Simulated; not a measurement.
**How far is PAW off for BiSb?**

```
Bi Sb
1.0
     5.35911    0.00000    0.00000
    -2.67956    4.64113    0.00000
     0.00000    0.00000    6.88058
Bi Sb
2 2
Direct
  0.33333 0.66667 0.97087
  0.66667 0.33333 0.47087
  0.33333 0.66667 0.40513
  0.66667 0.33333 0.90513
```

Atom numbers follow the list: Bi1, Bi2, Sb3, Sb4.

Conventional cell: a = 5.359 Å, b = 5.359 Å, c = 6.881 Å, α = 90.00°, β = 90.00°, γ = 120.00°. Around Bi (atom 1) lie 4 Sb at 2.99 to 3.13 Å. Sb (atom 3) has 4 Bi at 2.99 to 3.13 Å as nearest neighbours.

The cell was built from the wurtzite type and relaxed in the same program, and has space group P6_3mc; it needn't be a known or the stable phase.

No spin–orbit coupling, which matters for the heavy atoms here.

Methods: DFT, PBE, PAW with the program's default frozen-core files, scalar-relativistic; DFT, PBE, all-electron PAW with datasets made for the crystal, scalar-relativistic; DFT, PBE, all-electron LAPW, scalar-relativistic.

For PAW: a Γ-centred 8×8×5 k mesh, Fermi–Dirac smearing of 0.05 eV, cutoff 420 eV, no spin polarisation. The crystal-made all-electron datasets (AE datasets) take a cutoff of 240 eV at this cell. LAPW targets a basis error of 0.5 meV/atom. The runs share mesh, smearing and spin set-up. Plane-wave (PAW) pressures include the program's estimate of the Pulay term.

Stress and pressure are positive in compression.

No spin–orbit coupling: at heavy atoms the gradients can be off by tens of per cent for that reason.

In a metal, gradients converge slowly with the k mesh: the values move by tens of per cent from one mesh to another, at times in sign, so only the comparison on one mesh counts.

Levels count from the Fermi level.

```csv
quantity,PAW,AE datasets,LAPW
pressure (GPa),0.00,0.01,0.01
highest filled level at L (eV),-1.457,-1.457,-1.457
lowest empty level at L (eV),0.262,0.262,0.262
highest filled level at A (eV),-2.207,-2.207,-2.207
lowest empty level at A (eV),0.809,0.809,0.809
field gradient Vzz at Bi1 (10²¹ V/m²),-4.32,-4.36,–
field gradient Vzz at Sb3 (10²¹ V/m²),3.01,3.01,–
```

Timing: 3 timed runs behind this (inputs of 4 atoms) needed 58 s to 3.3 min of wall time each, on one thread (processor not recorded). Launch command: `dft run input.yaml --threads 1 --pin off --max-ram 3072MiB --backend cpu --events-out ev --progress --plain --runs-dir out`. The program was a development build.
